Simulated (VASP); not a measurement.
Set up this calculation in VASP 6.6.1, as the native input.

- Task: single point
- Functional: PBE
- Potentials or basis: VASP PAW PBE potentials, release 64 (Ge_d, Se)
- Cutoff: 520 eV
- k mesh: 18 × 18 × 1
- Occupations: gaussian, width 0.1 eV
- Spin: no spin polarisation
- Dipole correction: yes
- Further INCAR settings: ALGO = Fast; EDIFF = 1e-06; NBANDS = 20

The structure of GeSe2 lies in POSCAR:

```
GeSe2
1.0
    3.5347711042      0.0000000000      0.0000000000
   -1.7673855521      3.0612015728      0.0000000000
    0.0000000000      0.0000000000     31.4790576718
Ge Se
1 2
Direct
    0.6666666667      0.3333333333      0.2700207893
    0.3333333333      0.6666666667      0.3235821025
    0.3333333333      0.6666666667      0.2164594762
```

The cell was built by a generator and needn't be a form met in nature.

The cell isn't the ideal one: species swapped into a sheet of the WSe2 type.

These files were run (other wordings do the same):

INCAR

```
SYSTEM = GeSe2
ALGO     = Fast           ! electronic algorithm
DIPOL    = 0.5 0.5 0.270
EDIFF    = 1E-6           ! SCF threshold, eV
ENCUT    = 520            ! plane-wave cutoff, eV
GGA      = PE             ! functional
IDIPOL   = 3            
ISIF     = 2              ! what is computed and relaxed
ISMEAR   = 0              ! smearing method
LASPH    = .TRUE.         ! aspherical terms in the spheres
LCHARG   = .FALSE.        ! write CHGCAR
LDIPOL   = .TRUE.       
LREAL    = .FALSE.        ! projectors in reciprocal space
LWAVE    = .FALSE.        ! write WAVECAR
NBANDS   = 20             ! bands
NELM     = 80             ! most SCF steps
PREC     = Accurate       ! precision mode
SIGMA    = 0.1            ! smearing width, eV
```

KPOINTS

```
k-points
0
G
  18 18 1
  0 0 0
```

Potentials or basis: VASP PAW PBE potentials, release 64 (Ge_d, Se).

Command:

```sh
$ cat potpaw_PBE.64/Ge_d/POTCAR potpaw_PBE.64/Se/POTCAR > POTCAR
$ mpirun -np 1 vasp_std > vasp.out
```

It gave:

| Property | Result |
| --- | --- |
| Largest force | 0.015 eV/Å |
| Band gap on the k mesh | none (metal or under the smearing width) |

Wall time 3.5 min on 1 thread of Intel(R) Xeon(R) 6975P-C (Granite Rapids) (shared host), peak memory 0.61 GiB.
